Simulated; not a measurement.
Method: DFT PBE, scalar-relativistic, plane waves, PAW. Settings of the last relaxation (5-atom cell): 420 eV, 8×8×1 k points, Gaussian smearing of 0.02 eV, collinear spin.

Energies over the elements count from the elements' standard structures at the same level (F₂ as a molecule), with no fitted energy shifts.

Task: Propose a candidate for a two-dimensional semiconductor with formula WF4, with a gap near 0.9 eV, a formation energy near −2.19 eV/atom, about 2.4 Å² per atom and a net moment near 0.4 μB per atom, in a cell of 5 atoms.

Result: WF4, layer group p4/mmm (No. 61). This is a two-dimensional sheet: the third axis spans vacuum and isn't periodic. W at height 1.16 Å has 8 F at 2.09 Å; F at height 2.31 Å has 2 W at 2.09 Å and 1 F at 2.31 Å.

```yaml
crystal:
  periodic: [true, true, false]
  lattice:
    - [3.49088, 0.00000, 0.00000]
    - [0.00000, 3.49088, 0.00000]
    - [0.00000, 0.00000, 28.42558]
  atoms:
    - { symbol: W, position: [0.50000, 0.50000, 0.28144] }
    - { symbol: F, position: [0.00000, 0.50000, 0.32212] }
    - { symbol: F, position: [0.50000, 0.00000, 0.24076] }
    - { symbol: F, position: [0.00000, 0.50000, 0.24076] }
    - { symbol: F, position: [0.50000, 0.00000, 0.32212] }
```

- Area per atom: 2.44 Å²
- Thickness between the outermost nuclei: 2.31 Å
- Formation energy: −2.188 eV/atom
- Gap on the 8×8×1 mesh of the 5-atom cell: 0.87 eV
- Net moment per atom: 0.40 μB
- Moment by site: W 1.1 μB

The structure comes from a generated guess, relaxed at this level; another structure or a mixture of phases may lie lower. Other answers may fit too; this one was computed.

These runs have no spin–orbit coupling, which can matter for W. Kohn–Sham gaps at this level usually fall short of measured ones. The magnetic state reached may not be the lowest. A structure relaxed within its symmetry needn't be a true minimum. Site moments count only spheres around the atoms; the net moment includes the space between them.

Wall time of the runs with 5 atoms in the input, where recorded: PBE single point, 15 s; PBE cell relaxation (3 runs), 30 s to 2.1 min each. They ran on one thread of Arm Neoverse V1. Launch command: `dft run input.yaml --threads 1 --pin off --max-ram 2048MiB --backend cpu --events-out ev --progress --plain --runs-dir out`. This isn't a like-for-like benchmark. The hosts were shared, so the times are rough. The program was a development build.
